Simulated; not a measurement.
Input

```yaml
crystal:
  lattice:
    - [-2.0604150906, 2.0604150906, 2.0604150906]
    - [2.0604150906, -2.0604150906, 2.0604150906]
    - [2.0604150906, 2.0604150906, -2.0604150906]
  atoms:
    - { symbol: Eu, position: [0.0, 0.0, 0.0], spin: 6.97 }
hamiltonian:
  xc: pbesol
  pseudopotentials:
    kind: paw
    paw:
      Eu: "pseudopotentials/Eu.paw"
basis:
  ecutwfc: 420
  fft_grid_basis: typed
kpoints:
  mp_grid: { grid: [14, 14, 14], shift: [0, 0, 0] }
magnetization:
  spin_polarized: true
scf:
  occupations: { method: fermi_dirac, width: 0.05 }
output:
  stress: true
```

and its output:

```
Warning: the record states the generating functional pbe (its physics header spells it `PBE`), which answers neither for hamiltonian.xc's functional nor for the pbesol family's — results may be inconsistent (PPs are generated against a specific XC)
Engine: dft, aarch64-unknown-linux-gnu
Pseudopotentials: kind: paw
Pseudopotential: Eu, paw, valence charge 17, recommended cutoff 420 eV (normal) 
Functional definition: PBEsol
  exchange = pbesol_x
  correlation = pbesol_c
Crystal: 1 atoms, lattice volume = 34.988 Å³
Basis set: ecut = 420 eV, 675 PW (Γ)
Bands: 16, of which v1, the nominal top of the filled ones, is band 9 counted from 1 (8 counted from 0)
Symmetry: 48 space group operations
Space group: Im-3m (ITA 229), of the structure as read, at distance tolerance 3.3e-5 Å
Magnetic group: BNS 229.140 (UNI 1642), of the structure as read, at distance tolerance 3.3e-5 Å
k-points: 104 of 2744
Non-local potential: Eu, projectors of the file, l = 0: 3, l = 1: 2, l = 2: 2, l = 3: 3
PAW form: soft (Blöchl's): semilocal exchange-correlation on the pseudo side does not see the compensation charge
PAW frozen core: Eu, regenerated for the run's functional, and the local potential with it (the file was generated under x = pbe(κ = 0.804, μ = 0.2195149727645171), c = pbe(β = 0.06672455060314922))
PAW one-centre angular grid: Eu, 590 points (default); XC on 64 Gauss nodes
Initial density: superposition of atomic densities (chi_scale 0.1, normalization cell)
Starting moments: Σ|m| = 6.97 μB on 1 of 1 site
Initial wavefunctions: pseudopotential atomic-orbital guess
Functional: x = pbesol(κ = 0.804, μ = 0.12345679012345678), c = pbesol(β = 0.046)
iter 1 solved again at ethr=5.76e-4 eV; its pass at ethr=3.10e-3 eV (dr2=9.80e-2 eV) is discarded
SCF iter   1: F=—  HF=-8663.741383 eV  |F-HF|=—  |Δ(HF+E_count)|=         —  Δρ=3.91e-2 (↑3.91e-2 ↓2.13e-2)  dr2=9.88e-2  dr2_m=2.83e-1  M=7.060 μB ∫|m|=7.060 μB  β_m=0.30  ethr=5.76e-4  ⟨swp⟩=1.0  Hψ=19711  notcnv=0
Mixer restart at iter 1: flushing history
spin=Collinear: Kerker preconditioning applied to the charge; magnetization (m = ρ↑ − ρ↓) channel mixes plain (no charge-response kernel on spin).
SCF iter   2: F=—  HF=-8663.928501 eV  |F-HF|=—  |Δ(HF+E_count)|=   1.87e-1  Δρ=2.59e-2 (↑2.59e-2 ↓1.51e-2)  dr2=3.57e-2  dr2_m=1.30e-1  M=7.059 μB ∫|m|=7.059 μB  β_m=0.51  ethr=5.76e-4  ⟨swp⟩=3.0  Hψ=6818  notcnv=0
SCF iter   3: F=—  HF=-8664.194586 eV  |F-HF|=—  |Δ(HF+E_count)|=   2.66e-1  Δρ=1.52e-2 (↑1.52e-2 ↓3.74e-3)  dr2=4.11e-2  dr2_m=2.70e-2  M=7.098 μB ∫|m|=7.098 μB  β_m=0.70  ethr=2.10e-4  ⟨swp⟩=2.6  Hψ=7911  notcnv=0
SCF iter   4: F=—  HF=-8664.349452 eV  |F-HF|=—  |Δ(HF+E_count)|=   1.55e-1  Δρ=7.70e-3 (↑7.70e-3 ↓2.23e-3)  dr2=3.09e-2  dr2_m=3.24e-3  M=7.147 μB ∫|m|=7.147 μB  β_m=0.85  ethr=2.10e-4  ⟨swp⟩=3.1  Hψ=7767  notcnv=0
SCF iter   5: F=—  HF=-8664.398053 eV  |F-HF|=—  |Δ(HF+E_count)|=   4.86e-2  Δρ=9.84e-4 (↑9.84e-4 ↓9.19e-4)  dr2=1.36e-3  dr2_m=4.04e-5  M=7.194 μB ∫|m|=7.194 μB  β_m=0.93  ethr=1.82e-4  ⟨swp⟩=3.4  Hψ=8994  notcnv=0
SCF iter   6: F=—  HF=-8664.398085 eV  |F-HF|=—  |Δ(HF+E_count)|=   3.17e-5  Δρ=1.15e-3 (↑1.15e-3 ↓2.65e-4)  dr2=5.31e-4  dr2_m=1.19e-4  M=7.187 μB ∫|m|=7.187 μB  β_m=0.96  ethr=8.02e-6  ⟨swp⟩=2.0  Hψ=6911  notcnv=0
SCF iter   7: F=—  HF=-8664.398592 eV  |F-HF|=—  |Δ(HF+E_count)|=   5.07e-4  Δρ=6.30e-5 (↑6.30e-5 ↓5.33e-5)  dr2=3.16e-6  dr2_m=4.06e-7  M=7.192 μB ∫|m|=7.192 μB  β_m=0.98  ethr=3.12e-6  ⟨swp⟩=2.0  Hψ=6274  notcnv=0
SCF iter   8: F=—  HF=-8664.398597 eV  |F-HF|=—  |Δ(HF+E_count)|=   5.00e-6  Δρ=2.27e-5 (↑2.27e-5 ↓1.31e-5)  dr2=2.02e-7  dr2_m=5.58e-8  M=7.193 μB ∫|m|=7.193 μB  β_m=0.99  ethr=1.86e-8  ⟨swp⟩=2.4  Hψ=5340  notcnv=0
SCF iter   9: F=—  HF=-8664.398598 eV  |F-HF|=—  |Δ(HF+E_count)|=   7.15e-7  Δρ=1.34e-5 (↑1.34e-5 ↓3.02e-6)  dr2=5.20e-8  dr2_m=1.50e-8  M=7.193 μB ∫|m|=7.193 μB  β_m=1.00  ethr=1.19e-9  ⟨swp⟩=2.0  Hψ=5121  notcnv=0
SCF iter  10: F=—  HF=-8664.398598 eV  |F-HF|=—  |Δ(HF+E_count)|=   1.06e-7  Δρ=3.40e-6 (↑3.40e-6 ↓1.07e-6)  dr2=3.03e-9  dr2_m=1.20e-9  M=7.193 μB ∫|m|=7.193 μB  β_m=1.00  ethr=3.06e-10  ⟨swp⟩=2.2  Hψ=5185  notcnv=0
SCF iter  11: F=-8664.398598 eV  HF=-8664.398598 eV  |F-HF|=5.38e-9  |Δ(HF+E_count)|=   7.83e-9  Δρ=4.34e-6 (↑4.34e-6 ↓4.73e-7)  dr2=5.54e-9  dr2_m=1.54e-9  M=7.193 μB ∫|m|=7.193 μB  ethr=1.79e-11  ⟨swp⟩=1.8  Hψ=9748  notcnv=0
SCF 1 converged in 11 iterations: F = -8664.398598 eV  dr2 = 5.54e-9
SCF converged after 11 iterations
Magnetization: 7.1932 μB (12.0966 up, 4.9034 down)
Absolute magnetization: 7.1932 μB (∫|ρ↑−ρ↓|, with the PAW one-centre terms)
Spin contamination: 0.0049 ħ² per cell (⟨S²⟩ above its minimum at these occupations)
Per-site moments (μB) at R_I (Å): [(6.937662469560591, 1.4721067439103428)]
Free energy (F): -8664.398598 eV
Harris-Foulkes:  -8664.398598 eV  (|F-HF|=5.38e-9)
Internal energy: -8664.387720 eV  (E = F + TS)
E sigma→0 (E₀):  -8664.393159 eV
Entropy (-TS):   -0.010877 eV (-10.877 meV/atom)
Fermi energy:    11.154079 eV
--- Per-component energies (eV) ---
  E_band       = -10.138607
  E_kinetic    = 354.213060
  E_local      = -1971.310731  (includes V_loc(G=0)·N_el)
  E_nonlocal   = 471.722192
  E_hartree    = 779.761479
  E_xc         = -176.764085
  E_vxc        = -203.434810  (∫ρ·V_xc dr)
  E_paw        = -6285.022434  (= ΣΔE_a)
  E_vpaw       = -220.847193  (= ΣTr[D̂ρ^β])
  E_aug_tail   = -0.000000  (compensation charges beyond the density's cutoff)
  E_ewald      = -1837.574032
  E_core_change = 0.586831  (= ΣΔE_core)
  E_smearing   = -0.010877  (= −TS)
  E_closure    = -0.000000  (closes the sum)
  Σ components = -8664.398598   (vs F -8664.398598, Δ=0.00e0)
--- Stress (GPa, compression-positive) ---
        1.504946       0.000000      -0.000000
       -0.000000       1.504946      -0.000000
        0.000000       0.000000       1.504946
  P = ⅓ Tr σ = 1.5049 GPa (15.049 kbar)
```

The f occupation was not exhaustively searched.

Cost: the PBEsol equation of state behind this needed 4.6 s (wall time) on 4 threads (processor not recorded). The program was a development build.
